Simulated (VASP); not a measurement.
# BaTe: band structure

BaTe, Fm-3m (no. 225), 2 atoms in the cell. PBE; PAW potentials Ba_sv, Te (PBE set).

What the run is for: bands; k points a path segment: 32; Route: KPOINTS_OPT.

## Input

INCAR:
```
GGA = PE
ISMEAR = 0
SIGMA = 0.03
LWAVE = False
LCHARG = False
NBANDS = 30
PREC = Accurate
LASPH = True
LREAL = False
ALGO = Normal
EDIFF = 1E-7
NELM = 120
GGA_COMPAT = False
ENCUT = 500
EFERMI = MIDGAP
```

KPOINTS:
```
Automatic mesh
0
Gamma
  7 7 7
  0 0 0
```

KPOINTS_OPT:
```
path GXWKGLUWLK,UX
32
line-mode
reciprocal
 0.0000000000  0.0000000000  0.0000000000  G
 0.5000000000  0.0000000000  0.5000000000  X

 0.5000000000  0.0000000000  0.5000000000  X
 0.5000000000  0.2500000000  0.7500000000  W

 0.5000000000  0.2500000000  0.7500000000  W
 0.3750000000  0.3750000000  0.7500000000  K

 0.3750000000  0.3750000000  0.7500000000  K
 0.0000000000  0.0000000000  0.0000000000  G

 0.0000000000  0.0000000000  0.0000000000  G
 0.5000000000  0.5000000000  0.5000000000  L

 0.5000000000  0.5000000000  0.5000000000  L
 0.6250000000  0.2500000000  0.6250000000  U

 0.6250000000  0.2500000000  0.6250000000  U
 0.5000000000  0.2500000000  0.7500000000  W

 0.5000000000  0.2500000000  0.7500000000  W
 0.5000000000  0.5000000000  0.5000000000  L

 0.5000000000  0.5000000000  0.5000000000  L
 0.3750000000  0.3750000000  0.7500000000  K

 0.6250000000  0.2500000000  0.6250000000  U
 0.5000000000  0.0000000000  0.5000000000  X
```

POSCAR:
```
BaTe
1.0
    0.0000000000      3.4100000000      3.4100000000
    3.4100000000      0.0000000000      3.4100000000
    3.4100000000      3.4100000000      0.0000000000
Ba Te
1 1
Direct
    0.0000000000      0.0000000000      0.0000000000
    0.5000000000      0.5000000000      0.5000000000
```

Commands:
```
cat potpaw_PBE.64/Ba_sv/POTCAR potpaw_PBE.64/Te/POTCAR > POTCAR
mpirun -np 1 vasp_std > vasp.out
```

## Result

- Smallest gap over path and mesh (eV): 1.329
- Fermi level (eV): 3.486

Limits: PBE gaps are mostly well below measured ones; spin-orbit coupling is off, though it shifts bands of the heavy elements by a tenth of an eV or more.

VASP 6.6.1 took 360 s on 1 core (Intel Xeon Platinum 8259CL @ 2.50GHz (Skylake/Cascade Lake)), a shared host.
